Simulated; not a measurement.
Mg2Sn built on the antifluorite prototype, relaxed with r2SCAN: the symmetry is Fm-3m (No. 225, cubic); a = 6.760 Å in the conventional setting, 25.74 Å³ an atom. Sn is surrounded by 8 Mg at 2.93 Å; Mg is surrounded by 4 Sn at 2.93 Å. The cell was then strained (x, y and z are the cube axes), with the atoms relaxed again; stress is positive in compression. No spin polarisation and no zero-point or thermal motion.

- Uniaxial +1.22 % along x, other directions held: r2SCAN's stress changes by -1.04 GPa along the strain and -0.30 GPa across it.
- Isotropic -1.5 % on every length: the pressure changes by +2.30 GPa.
- Epitaxial strain of -1.5 % in the (001) plane: the free normal strain is +0.88 % and the in-plane stress changes by +1.56 GPa.
- Uniaxial strain of +0.5 % along [111], atoms relaxed: the xy stress changes by -0.128 GPa.
- That strain splits the valence top at Γ by 0.032 eV (r2SCAN).

**Estimate C₁₁, C₁₂ and the bulk modulus from the uniaxial step.** With compression positive, C₁₁ ≈ −Δσ∥/ε = (+1.04)/(+0.0122) = 85 GPa and C₁₂ ≈ (+0.30)/(+0.0122) = 25 GPa; B = (C₁₁ + 2C₁₂)/3 = 45 GPa. A one-sided step carries third-order terms: it reads low by some per cent.

**What bulk modulus does the isotropic step give?** Δ ln V = 3 ln(0.9850) = -0.0453, so B ≈ −ΔP/Δ ln V = 51 GPa, against 45 GPa from C₁₁ and C₁₂; one-sided steps of finite size carry third-order terms.

**What do the film's normal strain and stress say about the elastic constants?** ε⊥/ε∥ = (+0.0088)/(-0.0150) = -0.59, which linear elasticity sets to −2C₁₂/C₁₁ = -0.58 from the uniaxial step. The biaxial modulus is M = −Δσ/ε∥ = 104 GPa (C₁₁ + C₁₂ − 2C₁₂²/C₁₁ = 96 GPa).

**How much elastic energy does the film store, with 25.74 Å³ an atom?** u = M ε∥² = −Δσ ε∥ = -1.56 × (-0.0150) = 0.0234 GPa, and 1 GPa Å³ is 6.2415 meV: 3.76 meV an atom. The total energies of the two runs differ by 3.66 meV an atom.

**Estimate C₄₄.** A strain ε along [111] has ε_xy = ε/3 = +0.00167, an engineering shear of 2ε/3, so C₄₄ ≈ −Δσ_xy/(2ε/3) = 38 GPa, atoms relaxed.

**Extract the deformation potential d.** Without spin-orbit coupling the splitting is 3√3 |d| ε_xy = √3 |d| |ε|, so |d| = 0.032/(1.732 × 0.0050) = 3.70 eV.

Timing: 5 timed runs behind this (r2SCAN single point; inputs of 3 atoms) took 4.5 to 6.6 s of wall time each (median 4.8 s), on 4 threads of Arm Neoverse N1 or Intel Xeon at 2.5 GHz (Skylake/Cascade Lake). Launch command of the longest: `dft run input.yaml --threads 4 --pin off --max-ram 4608MiB --backend cpu --events-out ev --progress --plain --runs-dir out`. The hosts were shared, so the times are rough. The program was a development build.
